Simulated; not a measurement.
Two structures of LuSb were relaxed with r2SCAN in a PAW code, without spin polarisation or spin-orbit coupling; one or both may be hypothetical. The rocksalt (Fm-3m) cell is metallic, which makes its energy uncertain on these meshes, by up to tens of meV an atom. The CsCl type (Pm-3m) cell is metallic, which makes its energy uncertain on these meshes, by up to tens of meV an atom.

- rocksalt (Fm-3m): the symmetry is Fm-3m (No. 225, cubic); conventional cell a = 6.079 Å, 28.08 Å³ an atom. Around Lu lie 6 Sb at 3.04 Å; around Sb lie 6 Lu at 3.04 Å.
- CsCl type (Pm-3m): it is cubic, Pm-3m (No. 221); conventional cell a = 3.731 Å, 25.97 Å³ an atom. Around Lu lie 8 Sb at 3.23 Å; around Sb lie 8 Lu at 3.23 Å.

The second lies 483 meV an atom above the first.

Q: Which of the two does pressure favour?

A: The denser one, CsCl type (Pm-3m): its volume is smaller by 28.08 − 25.97 = 2.11 Å³ an atom (7.5 %), so its enthalpy H = E + PV rises more slowly.

Q: Estimate the pressure at which their enthalpies meet, taking both as rigid.

A: P ≈ ΔE/ΔV = 483 meV/2.11 Å³ = 228.9 meV/Å³, and 1 meV/Å³ is 0.16022 GPa: P ≈ 36.7 GPa. It is an estimate: the open phase usually compresses more, which shrinks ΔV and raises the pressure, and barriers, vibrations and other phases are left out.

Q: What does the energy difference amount to in temperature?

A: ΔE/k_B = 483/0.08617 = 5605 K, or 18.7 times k_B T at 300 K (a scale, not a transition temperature); as a molar quantity, 46.6 kJ per mole of atoms.

Cost: 8 timed runs behind this (inputs of 2 atoms) needed 3.7 to 50 s of wall time each (median 13 s), on 2 threads of Intel Xeon at 2.5 GHz (Skylake/Cascade Lake), where recorded. Of these: r2SCAN single point (2 runs), 7.5 to 14 s each; r2SCAN relaxation (2 runs), 13 to 26 s each. This isn't a like-for-like benchmark. Some hosts were shared with other jobs. The program was a development build.
